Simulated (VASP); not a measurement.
# Mg: convergence, self-consistent run

Mg, P1 (no. 1), 48 atoms in the cell. PBEsol; PAW potentials Mg (PBE set). VASP 6.6.1.

Wanted: energy within 2 meV/atom; forces within 0.01 eV/Å.

What the run is for: forces in a large cell; Cell repeated: 4 × 4 × 3.

POSCAR:
```
Mg
1.0
   -7.0910579868      7.0910579868      7.0910579868
    7.0910579868     -7.0910579868      7.0910579868
    5.3182934901      5.3182934901     -5.3182934901
Mg
48
Direct
    0.0036870000      0.0007430000      0.0058870000
    0.0060310000      0.0011650000      0.3398830000
    0.0027470000      0.0010610000      0.6696210000
   -0.0011100000      0.2465660000     -0.0022820000
   -0.0012990000      0.2458910000      0.3323780000
    0.0031730000      0.2498710000      0.6646740000
    0.0053080000      0.4994290000      0.0013230000
    0.0034040000      0.4981770000      0.3372230000
   -0.0008820000      0.5042700000      0.6684140000
   -0.0000600000      0.7488260000     -0.0041130000
   -0.0012630000      0.7520540000      0.3371030000
    0.0002820000      0.7476930000      0.6663710000
    0.2513750000     -0.0000260000     -0.0030310000
    0.2451690000     -0.0036600000      0.3316970000
    0.2534100000      0.0002460000      0.6662490000
[... 20 lines left out ...]
    0.4975460000      0.7495320000      0.6680490000
    0.7458340000     -0.0017730000     -0.0057870000
    0.7529030000     -0.0007860000      0.3374710000
    0.7430410000     -0.0032030000      0.6621030000
    0.7492270000      0.2488680000      0.0028580000
    0.7523470000      0.2581300000      0.3384830000
    0.7485090000      0.2507650000      0.6689330000
    0.7456520000      0.5018270000     -0.0000010000
    0.7524590000      0.5014140000      0.3390630000
    0.7483710000      0.4978280000      0.6622150000
    0.7497580000      0.7496240000      0.0016260000
    0.7501840000      0.7493360000      0.3317940000
    0.7529750000      0.7511120000      0.6622330000
```

The series start from Plane-wave cutoff (eV): 230; Projection operators (LREAL): Auto, ROPT -0.00025; Precision mode (PREC): Normal; Parallel layout: defaults; Program: vasp_std; Electronic algorithm: ALGO=Normal; Bands a block (NSIM): NSIM=4. Each series keeps the choices made before it, and each single choice may use up half of a tolerance.

## Plane-wave cutoff (eV)

| Plane-wave cutoff (eV) | Energy less reference (meV/atom) | Forces, largest deviation (eV/Å) | SCF iterations | Time (s) |
|---|---|---|---|---|
| 180 | 3.5 | 0.001 | 14 | 20 |
| 200 | 2.8 | 0.001 | 14 | 18 |
| 230 | 1.7 | 0.002 | 14 | 24 |
| 260 | 1.1 | 0.002 | 14 | 20 |
| 320 (reference) | 0.0 | 0.000 | 14 | 26 |

Chosen: 320; the next looser run is off by more than half of the tolerance, so convergence isn't shown beyond this value.

## Projection operators (LREAL)

| Projection operators (LREAL) | Energy less reference (meV/atom) | Forces, largest deviation (eV/Å) | SCF iterations | Time (s) |
|---|---|---|---|---|
| Auto, ROPT -0.005 | 0.8 | 0.037 | 14 | 22 |
| Auto, ROPT -0.002 | 1.9 | 0.009 | 14 | 23 |
| Auto, ROPT -0.001 | 0.1 | 0.009 | 14 | 22 |
| Auto, ROPT -0.0005 | -0.3 | 0.003 | 14 | 23 |
| Auto, ROPT -0.00025 | -0.1 | 0.001 | 14 | 26 |
| Auto, ROPT -0.0001 | -0.1 | 0.000 | 14 | 27 |
| False (reference) | 0.0 | 0.000 | 14 | 32 |

Chosen: Auto, ROPT -0.0005, the loosest value from which every tighter one stays within half of the tolerance.

## Precision mode (PREC)

| Precision mode (PREC) | Energy less reference (meV/atom) | Forces, largest deviation (eV/Å) | SCF iterations | Time (s) |
|---|---|---|---|---|
| SingleN | -2.0 | 0.013 | 14 | 24 |
| Normal | 0.1 | 0.005 | 14 | 23 |
| Accurate (reference) | 0.0 | 0.000 | 14 | 42 |

Chosen: Normal.

## Parallel layout

| Parallel layout | Energy less reference (meV/atom) | Forces, largest deviation (eV/Å) | SCF iterations | Time (s) |
|---|---|---|---|---|
| defaults | 0.0 | 0.000 | 14 | 23 |
| NCORE=2 | 0.0 | 0.000 | 14 | 22 |
| NCORE=4 | 0.0 | 0.000 | 14 | 21 |
| NCORE=8 | 0.0 | 0.000 | 14 | 21 |
| NPAR=2 | 0.0 | 0.000 | 14 | 22 |

Chosen: defaults; no other choice that stays within half of the tolerance saves 30 % of the time.

## Program

| Program | Energy less reference (meV/atom) | Forces, largest deviation (eV/Å) | SCF iterations | Time (s) |
|---|---|---|---|---|
| vasp_std | 0.0 | 0.000 | 14 | 23 |
| vasp_gam | 0.0 | 0.000 | 14 | 20 |

Chosen: vasp_std.

## Electronic algorithm

| Electronic algorithm | Energy less reference (meV/atom) | Forces, largest deviation (eV/Å) | SCF iterations | Time (s) |
|---|---|---|---|---|
| ALGO=Normal | 0.0 | 0.000 | 14 | 23 |
| ALGO=Fast | 0.0 | 0.000 | 14 | 21 |
| ALGO=VeryFast | 0.0 | 0.000 | 21 | 22 |
| ALGO=All ISEARCH=1 | 0.0 | 0.001 | 18 | 43 |

Chosen: ALGO=Normal.

## Bands a block (NSIM)

| Bands a block (NSIM) | Energy less reference (meV/atom) | Forces, largest deviation (eV/Å) | SCF iterations | Time (s) |
|---|---|---|---|---|
| NSIM=4 | 0.0 | 0.000 | 14 | 23 |
| NSIM=1 | 0.0 | 0.000 | 14 | 25 |
| NSIM=2 | 0.0 | 0.000 | 14 | 24 |
| NSIM=8 | 0.0 | 0.000 | 14 | 20 |
| NSIM=16 | 0.0 | 0.000 | 14 | 24 |

Chosen: NSIM=4.

## All choices together

| Input | Energy less reference (meV/atom) | Forces, largest deviation (eV/Å) | Time (s) |
|---|---|---|---|
| the program's defaults (naive) | 1.7 | 0.014 | 9.1 |
| chosen settings | -0.2 | 0.003 | 23 |
| reference settings throughout | 0.0 | 0.000 | 37 |

The chosen settings stay within the tolerance of the reference run, but the reference itself isn't shown to be converged in: Plane-wave cutoff (eV).

## The input

INCAR:
```
ALGO = Normal
EDIFF = 1E-6
ENCUT = 320
GGA = PS
GGA_COMPAT = False
ISIF = 2
ISMEAR = 1
ISYM = 0
LASPH = True
LCHARG = False
LREAL = Auto
LWAVE = False
NELM = 120
NSIM = 4
PREC = Normal
ROPT = -0.0005
SIGMA = 0.1
```

KPOINTS:
```
k-points
0
Gamma
  1 1 1
```

Commands:
```
cat potpaw_PBE.64/Mg/POTCAR > POTCAR
mpirun -np 8 vasp_std > vasp.out
```

Limits: Only the k mesh 1 × 1 × 1 was run, so its error is untested.

The chosen input took VASP 6.6.1 23 s on 8 cores (AMD EPYC 7R43 (Zen 3)), a shared host.

## An input that fails: Gamma-only program on a mesh of k points

VASP's message: You are using the Gamma-point-only version with more than one k-point or some other non-Gamma k-point.

k mesh: 1 × 1 × 1 becomes 2 × 2 × 2.

Changes against the starting input:
```
- NELM = 120
+ NELM = 64
- vasp_std
+ vasp_gam
(KPOINTS)
-k-points
+Automatic mesh
-  1 1 1
+  2 2 2
+  0 0 0
```
